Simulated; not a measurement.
Cs2PdBr6, a cell with some sites substituted

```
Pd Cs Br
1.0
    -0.06466    5.25347    5.33111
     5.10203   -0.01590    5.28236
     5.16252    5.26520   -0.07638
Pd Cs Br
1 2 6
Cartesian
  10.2089 5.2908 5.2501
  2.5220 2.6912 2.6317
  7.6178 7.8597 7.8873
  2.2524 5.1611 5.3882
  5.0420 2.4418 5.2137
  7.8707 5.2474 5.2695
  5.1027 8.0326 5.2425
  5.1447 5.2315 2.3625
  5.0676 5.1605 8.0310
```

The numbers come from plane-wave PAW DFT: PBEsol, no spin polarisation, 420 eV, 3×3×3 (shifted by 0, 0.5, 0.5 steps) k points, fermi-dirac occupations (width 0.1 eV). Nothing was relaxed.

Q: Is it stable against the elements?

A: -0.99 eV an atom against the elements' usual phases (free molecules for gases, crystals otherwise, with no correction for O₂ or N₂), so it is bound against them; other compounds may still compete. Relaxing would lower it.

Q: Which orbitals make up the band edges?

A: Within 0.7 eV of the edges, the states project mainly on Br p (91 %) below the gap and on Br p (68 %) and Pd d (29 %) above it.

Q: Metal or insulator? Give the gap.

A: The gap on the k mesh is 0.80 eV; the mesh may miss the band edges, so the true gap of this level can be smaller.

Q: Where is the largest force?

A: The largest is on Pd1: 1.97 eV/Å, components (0.67, -1.19, -1.42). It makes 109° with the line to a nearest neighbour, Br6 at 2.34 Å.

Q: What does the stress say?

A: The pressure is 1.5 GPa (compression positive), so with the atoms held at these fractions the cell would first expand; the forces are large, so a full relaxation may end otherwise. The principal stresses 0.0, 0.5, 3.9 GPa differ, so its shape would change too.

Origin: a cell with some sites substituted, so it need not be a known compound. Caveats: an odd or shifted mesh can miss the band edges, so this level's true gap may be smaller; atoms or cell far from equilibrium.

Run time: the run behind this (9 atoms in its input) took 16 s of wall time on 2 threads (processor not recorded). The program was a development build.
